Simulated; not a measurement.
# Two runs on Y

The cell was built from the diamond type and relaxed in the same program; it needn't be a known or the stable phase. The listed cell was then made from it by scaling, straining or moving an atom.

First run: DFT, PBE, PAW with the program's default frozen-core files, scalar-relativistic.

Command: `dft run input.yaml --threads 1 --pin off --max-ram 2048MiB --backend cpu --events-out ev --progress --plain --runs-dir out` The run took 3.2 s on 1 thread of Arm Neoverse V2, on a shared host.

```yaml
crystal:
  lattice:
    - [0.0, 3.5422739184, 3.5422739184]
    - [3.5422739184, 0.0, 3.5422739184]
    - [3.5422739184, 3.5422739184, 0.0]
  atoms:
    - { symbol: "Y", position: [0.0, 0.0, 0.0] }
    - { symbol: "Y", position: [0.25, 0.25, 0.25] }
kpoints:
  mp_grid: { grid: [9, 9, 9] }
scf:
  occupations: { method: fermi_dirac, width: 0.05 }
hamiltonian:
  xc: pbe
  pseudopotentials: { kind: paw }
output:
  forces: true
  stress: true
  eigenvalues: true
  efg: { contact_densities: true }
```

Result: converged; pressure -0.17 GPa; no gap on the k mesh; 6 SCF iterations.

The input is then changed:

```diff
@@ -8,7 +8,8 @@
     - { symbol: "Y", position: [0.25, 0.25, 0.25] }
 kpoints:
-  mp_grid: { grid: [9, 9, 9] }
+  mp_grid: { grid: [4, 4, 4] }
 scf:
   occupations: { method: fermi_dirac, width: 0.05 }
+  algorithm: density_mixing
 hamiltonian:
   xc: pbe
@@ -19,3 +20,5 @@
   eigenvalues: true
   efg: { contact_densities: true }
+basis:
+  ecutwfc: "800 eV"
```

Q: What does the second run give?

A: It converged; energy at zero smearing +7.8 meV/atom from the first run; pressure 0.34 GPa; no gap on the k mesh; 6 SCF iterations.
